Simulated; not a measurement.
# CO on a two-dimensional sheet of BN of the honeycomb type: a probe moved over the surface at fixed height, part 2 of 4

How does the energy of CO on a two-dimensional sheet of BN of the honeycomb type (8 atoms of substrate and one adsorbate in a 2 × 2 cell) change over two coordinates at once? A grid of runs gives the map.

DFT PBE+D3(BJ), scalar-relativistic, plane waves, PAW. Earlier steps stand in the parts before.

## Step 6: Grid point (0/6, 0/6) of the map's two axes

input.yaml reads:

```yaml
crystal:
  lattice:
    - [5.016356561, -1.0e-10, 0.0]
    - [-2.5081782804, 4.3442922163, 0.0]
    - [0.0, 0.0, 18.55]
  atoms:
    - { symbol: B, position: [0.1666666667, 0.3333333333, 0.2156334232] }
    - { symbol: B, position: [0.1666666667, 0.8333333333, 0.2156334232] }
    - { symbol: B, position: [0.6666666667, 0.3333333333, 0.2156334232] }
    - { symbol: B, position: [0.6666666667, 0.8333333333, 0.2156334232] }
    - { symbol: "N", position: [0.3333333333, 0.1666666667, 0.2156334232] }
    - { symbol: "N", position: [0.3333333333, 0.6666666667, 0.2156334232] }
    - { symbol: "N", position: [0.8333333333, 0.1666666667, 0.2156334232] }
    - { symbol: "N", position: [0.8333333333, 0.6666666667, 0.2156334232] }
    - { symbol: O, position: [0.1666666667, 0.3333333333, 0.371967655] }
    - { symbol: C, position: [0.1666666667, 0.3333333333, 0.4339622642] }
basis:
  ecutwfc: 420
kpoints:
  mp_grid: { grid: [6, 6, 1] }
hamiltonian:
  xc: pbe
  pseudopotentials: { kind: paw, paw: { folder: soft_1 } }
  dispersion: d3bj
scf:
  occupations: { method: gaussian, width: 0.05 }
output:
  forces: true
  eigenvalues: true
efield:
  axis: 3
  dipole_correction: true
  ramp_width: 0.04
```

Run with:

```bash
dft run input.yaml --threads 1 --pin off --max-ram 3072MiB --backend cpu --events-out ev --progress --plain --runs-dir out
```

The program printed:

```text
Warning: RAYON_NUM_THREADS=1 ignored (pool sized by the plan → 1); use --threads N
Engine: dft, aarch64-unknown-linux-gnu
Pseudopotentials: kind: paw
Pseudopotential: B, paw, valence charge 3, recommended cutoff 420 eV (normal), <dir>
Pseudopotential: N, paw, valence charge 5, recommended cutoff 420 eV (normal), <dir>
Pseudopotential: O, paw, valence charge 6, recommended cutoff 420 eV (normal), <dir>
Pseudopotential: C, paw, valence charge 4, recommended cutoff 420 eV (normal), <dir>
Functional definition: PBE
  parameter kappa = 0.804
  parameter beta = 0.06672455060314922
  exchange = pbe_x(kappa = kappa, mu = beta*pi^2/3)
  correlation = pbe_c(beta = beta)
Crystal: 10 atoms, lattice volume = 404.251 Å³
Basis set: ecut = 420 eV, 7939 PW (Γ), exchange–correlation on 72×72×250 points (8 copies of the dense FFT grid, shifted against one another)
Bands: 31, of which v1, the nominal top of the filled ones, is band 21 counted from 1 (20 counted from 0)
Symmetry: 6 space group operations
Space group: P3m1 (ITA 156), of the structure as read, at distance tolerance 7.4e-5 Å
k-points: 7 of 36 (time reversal used)
Non-local potential: B, projectors of the file, l = 0: 2, l = 1: 2, l = 2: 1
Non-local potential: N, projectors of the file, l = 0: 2, l = 1: 2, l = 2: 1
Non-local potential: O, projectors of the file, l = 0: 2, l = 1: 2, l = 2: 1
Non-local potential: C, projectors of the file, l = 0: 2, l = 1: 2, l = 2: 1
PAW form: soft (Blöchl's): semilocal exchange-correlation on the pseudo side does not see the compensation charge
PAW one-centre angular grid: B, 110 points (default); XC on 64 Gauss nodes
PAW one-centre angular grid: N, 110 points (default); XC on 64 Gauss nodes
PAW one-centre angular grid: O, 110 points (default); XC on 64 Gauss nodes
PAW one-centre angular grid: C, 110 points (default); XC on 64 Gauss nodes
Initial wavefunctions: pseudopotential atomic-orbital guess
Functional: x = pbe(κ = 0.804, μ = 0.2195149727645171), c = pbe(β = 0.06672455060314922)
SCF iter   1: F=—  HF=-2995.177331 eV  |F-HF|=—  |Δ(HF+E_count)|=         —  Δρ=7.66e-2  dr2=2.32e1  ethr=3.10e-3  p=0.000 e·Å  D=7.03e-7 V/Å  ΔV_dip=-0.00 eV  dr2_dipole=6.36e-3  V_vac-E_F(+/−)=7.76/7.76 eV  ⟨swp⟩=7.7  Hψ=1193  notcnv=0  defer=1
efield: sawtooth ramp at fractional position 0.8048 (placed from the atoms, in the widest stretch of the axis that holds none; the zero of the levels goes with the place), width 0.0400; the density the first Hamiltonian is built on has a dipole p = 0.000 e·Å; the dipole correction subtracts the counter field D = 7.03e-7 V/Å, which shifts the + side's vacuum level by -0.00 eV against the − side's; the planar-averaged density in the ramp window peaks in size at 2.0e-6 e/Å³
preconditioner: auto → Resta (q_TF=auto, 1.871 Å⁻¹)  ε∞=1.6  [insulator: Δε(μ)=5.775 eV  Ē_g=15.510 eV  σ=0.050 eV  W_gap=1.00  n_scr=52 (ndim 8)  ℏωp=11.7 eV  f_vac=0.652  D(μ)=0.00/eV (n_scr^D=0)  ε∞_Penn≈1.6  vacuum switching on, ρ_ref=1.7e-2 e/Å³]
SCF iter   2: F=—  HF=-2987.930827 eV  |F-HF|=—  |Δ(HF+E_count)|=    7.25e0  Δρ=3.46e-2  dr2=3.10e0  ethr=3.10e-3  p=0.059 e·Å  D=2.64e-2 V/Å  ΔV_dip=-0.49 eV  dr2_dipole=2.42e-2  V_vac-E_F(+/−)=4.52/5.02 eV  ⟨swp⟩=3.4  Hψ=629  notcnv=0  defer=25
SCF iter   3: F=—  HF=-2987.287909 eV  |F-HF|=—  |Δ(HF+E_count)|=   6.43e-1  Δρ=1.73e-2  dr2=1.08e0  ethr=3.10e-3  p=-0.070 e·Å  D=-3.15e-2 V/Å  ΔV_dip=0.59 eV  dr2_dipole=1.40e-2  V_vac-E_F(+/−)=5.11/4.53 eV  ⟨swp⟩=2.7  Hψ=482  notcnv=0  defer=28
SCF iter   4: F=—  HF=-2987.120264 eV  |F-HF|=—  |Δ(HF+E_count)|=   1.68e-1  Δρ=1.04e-2  dr2=3.95e-1  ethr=2.58e-3  p=0.014 e·Å  D=6.40e-3 V/Å  ΔV_dip=-0.12 eV  dr2_dipole=6.90e-3  V_vac-E_F(+/−)=4.39/4.50 eV  ⟨swp⟩=2.7  Hψ=480  notcnv=0  defer=25
SCF iter   5: F=—  HF=-2987.042511 eV  |F-HF|=—  |Δ(HF+E_count)|=   7.78e-2  Δρ=2.16e-3  dr2=1.09e-2  ethr=9.40e-4  p=-0.020 e·Å  D=-8.74e-3 V/Å  ΔV_dip=0.16 eV  dr2_dipole=7.75e-5  V_vac-E_F(+/−)=4.42/4.26 eV  ⟨swp⟩=2.1  Hψ=416  notcnv=0  defer=25
SCF iter   6: F=—  HF=-2987.043215 eV  |F-HF|=—  |Δ(HF+E_count)|=   7.04e-4  Δρ=4.60e-4  dr2=7.05e-4  ethr=2.60e-5  p=-0.022 e·Å  D=-9.70e-3 V/Å  ΔV_dip=0.18 eV  dr2_dipole=1.20e-5  V_vac-E_F(+/−)=4.41/4.23 eV  ⟨swp⟩=2.4  Hψ=349  notcnv=0  defer=25
SCF iter   7: F=—  HF=-2987.043251 eV  |F-HF|=—  |Δ(HF+E_count)|=   3.59e-5  Δρ=3.82e-5  dr2=6.44e-6  ethr=1.68e-6  p=-0.024 e·Å  D=-1.07e-2 V/Å  ΔV_dip=0.20 eV  dr2_dipole=2.82e-7  V_vac-E_F(+/−)=4.41/4.21 eV  ⟨swp⟩=2.0  Hψ=313  notcnv=0  defer=25
SCF iter   8: F=—  HF=-2987.043004 eV  |F-HF|=—  |Δ(HF+E_count)|=   2.48e-4  Δρ=1.16e-5  dr2=4.24e-7  ethr=1.53e-8  p=-0.023 e·Å  D=-1.05e-2 V/Å  ΔV_dip=0.19 eV  dr2_dipole=1.81e-8  V_vac-E_F(+/−)=4.41/4.22 eV  ⟨swp⟩=2.0  Hψ=347  notcnv=0  defer=25
SCF iter   9: F=—  HF=-2987.043004 eV  |F-HF|=—  |Δ(HF+E_count)|=   2.12e-7  Δρ=5.30e-6  dr2=1.31e-7  ethr=2.38e-10  p=-0.024 e·Å  D=-1.06e-2 V/Å  ΔV_dip=0.20 eV  dr2_dipole=9.08e-11  V_vac-E_F(+/−)=4.41/4.21 eV  ⟨swp⟩=17.9  Hψ=1699  notcnv=0
SCF iter  10: F=-2987.043004 eV  HF=-2987.043004 eV  |F-HF|=2.23e-9  |Δ(HF+E_count)|=   1.23e-8  Δρ=1.09e-6  dr2=4.29e-9  ethr=2.38e-10  p=-0.024 e·Å  D=-1.05e-2 V/Å  ΔV_dip=0.20 eV  dr2_dipole=1.35e-13  V_vac-E_F(+/−)=4.41/4.21 eV  ⟨swp⟩=5.6  Hψ=822  notcnv=0
SCF 1 converged in 10 iterations: F = -2987.043004 eV  dr2 = 4.29e-9
SCF converged after 10 iterations
Free energy (F): -2987.043004 eV
Harris-Foulkes:  -2987.043004 eV  (|F-HF|=2.23e-9)
Internal energy: -2987.043004 eV  (E = F + TS)
E sigma→0 (E₀):  -2987.043004 eV
Fermi energy:    -1.838236 eV
Dipole field:    D = -0.010548 V/Å  (p = -0.023564 e·Å, saw-weighted, corrected)
Work function:   Φ+ = 4.4103 eV   Φ− = 4.2147 eV
Levels:          The Fermi level and band energies are counted from a zero that moves with the ramp; work functions are not
--- Per-component energies (eV) ---
  E_band       = -467.347988
  E_kinetic    = 967.434837
  E_local      = -14714.237474  (includes V_loc(G=0)·N_el)
  E_nonlocal   = 251.200316
  E_hartree    = 6884.787757
  E_xc         = -481.142429
  E_vxc        = -595.482884  (∫ρ·V_xc dr)
  E_paw        = -1090.019195  (= ΣΔE_a)
  E_vpaw       = -145.300405  (= ΣTr[D̂ρ^β])
  E_aug_tail   = 0.004466  (compensation charges beyond the density's cutoff)
  E_efield     = 0.000124  (sawtooth field / dipole correction)
  E_vefield    = -0.542432  (∫n·V_field dr)
  E_ewald      = 5195.672995
  E_disp       = -0.744403  (pairwise vdW)
  E_smearing   = -0.000000  (= −TS)
  E_closure    = -0.000000  (closes the sum)
  Σ components = -2987.043004   (vs F -2987.043004, Δ=0.00e0)
--- Forces (eV/Å), atoms counted from 1 ---
  atom   1  B      0.00000000    -0.00000000    -0.04463492
  atom   2  B      0.02268860     0.01309927    -0.01566269
  atom   3  B     -0.00000000    -0.02619854    -0.01566269
  atom   4  B     -0.02268860     0.01309927    -0.01566269
  atom   5  N      0.00602582    -0.00347901    -0.02561784
  atom   6  N      0.00000000     0.00695801    -0.02561784
  atom   7  N     -0.00602582    -0.00347901    -0.02561784
  atom   8  N     -0.00000000     0.00000000     0.03848242
  atom   9  O      0.00000000    -0.00000000     1.67671377
  atom  10  C     -0.00000000     0.00000000    -1.54678115
  max |Σ_I F_I| component: 6.15e-5 eV/Å
--- Band table (eV; the first three rows and the last of 7) ---
  k-point 0: bands = ["-26.8329", "-21.0845", "-18.0217", "-18.0100", "-18.0100", "-12.3703", "-12.3165", "-12.3165", "-11.9472", "-9.4444", "-9.4444", "-8.6430", "-7.5771", "-7.5771", "-7.5735", "-6.9031", "-4.7889", "-4.7889", "-4.3485", "-4.3485", "-4.3463", "0.1695", "0.1695", "1.1777", "1.3433", "1.3433", "1.4947", "2.0257", "2.3636", "3.3251", "3.9762"]
  k-point 1: bands = ["-26.8327", "-20.9514", "-18.3774", "-18.0490", "-18.0414", "-12.1696", "-12.0856", "-11.9410", "-11.7028", "-9.4601", "-9.4477", "-8.4663", "-7.9304", "-7.9280", "-7.4341", "-6.8837", "-5.3470", "-5.0460", "-4.9026", "-4.4048", "-4.4017", "0.0538", "0.1557", "1.4290", "1.5555", "1.6689", "2.0753", "2.2920", "2.5913", "3.5428", "4.2227"]
  k-point 2: bands = ["-26.8321", "-20.5594", "-19.1497", "-18.1091", "-18.1016", "-12.0211", "-11.4941", "-11.4698", "-10.3070", "-9.4893", "-9.4543", "-8.7476", "-8.7456", "-7.9480", "-7.0242", "-6.8556", "-6.7480", "-6.0015", "-5.6726", "-4.5106", "-4.5048", "-0.1415", "0.1256", "1.9712", "2.0129", "2.2336", "2.8847", "3.2493", "3.6120", "4.1781", "4.4525"]
  k-point 6: bands = ["-26.8318", "-19.5852", "-19.5758", "-19.5750", "-17.4371", "-12.0022", "-11.3283", "-10.5981", "-9.4859", "-9.4846", "-8.9575", "-8.9547", "-8.9546", "-7.3635", "-7.3626", "-7.3570", "-6.9257", "-6.6331", "-6.6230", "-6.4606", "-3.4496", "-0.0936", "-0.0904", "1.2243", "3.4684", "3.4785", "4.0378", "4.0965", "4.1053", "4.8437", "4.8666"]
```

Run time: 9.4 s. Hardware: 1 thread of Arm Neoverse V2, shared host; peak memory 0.47 GiB.

This gives gap on the mesh 3.22 eV; ionisation potential 6.02 eV (top face), 5.83 eV (bottom face); electron affinity 2.80 eV (top face), 2.60 eV (bottom face); dipole along +c -0.024 e·Å per cell.

## Step 7: Grid point (2/6, 4/6) of the map's two axes

input.yaml, as its differences from that of step 6:

```diff
@@ -14,4 +14,4 @@
     - { symbol: "N", position: [0.8333333333, 0.6666666667, 0.2156334232] }
-    - { symbol: O, position: [0.1666666667, 0.3333333333, 0.371967655] }
-    - { symbol: C, position: [0.1666666667, 0.3333333333, 0.4339622642] }
+    - { symbol: O, position: [0.3333333333, 0.6666666667, 0.371967655] }
+    - { symbol: C, position: [0.3333333333, 0.6666666667, 0.4339622642] }
 basis:
```

Run with:

```bash
dft run input.yaml --threads 1 --pin off --max-ram 3072MiB --backend cpu --events-out ev --progress --plain --runs-dir out
```

The program printed, shortened:

```text
[...]
SCF converged after 9 iterations
Free energy (F): -2987.016839 eV
[...]
E sigma→0 (E₀):  -2987.016839 eV
Fermi energy:    -1.834721 eV
Dipole field:    D = -0.010884 V/Å  (p = -0.024316 e·Å, saw-weighted, corrected)
Work function:   Φ+ = 4.4115 eV   Φ− = 4.2096 eV
Levels:          The Fermi level and band energies are counted from a zero that moves with the ramp; work functions are not
[...]
  atom   2  B      0.06437956    -0.03716955    -0.03838028
  atom   3  B      0.00000000    -0.00000000    -0.00002263
  atom   4  B     -0.06437956    -0.03716955    -0.03838028
  atom   5  N     -0.00172269    -0.00099460     0.03634169
  atom   6  N     -0.00000000     0.00000000    -0.22030372
  atom   7  N      0.00172269    -0.00099460     0.03634169
  atom   8  N      0.00000000     0.00198919     0.03634169
[...]
--- Band table (eV; the first three rows and the last of 7) ---
[...]
```

Wall time 8.3 s (1 thread of Arm Neoverse V2, shared host); peak memory 0.46 GiB.

Read from this run: gap on the mesh 3.22 eV; ionisation potential 6.02 eV (top face), 5.82 eV (bottom face); electron affinity 2.80 eV (top face), 2.60 eV (bottom face); dipole along +c -0.024 e·Å per cell.

(Continued in part 3 of 4.)
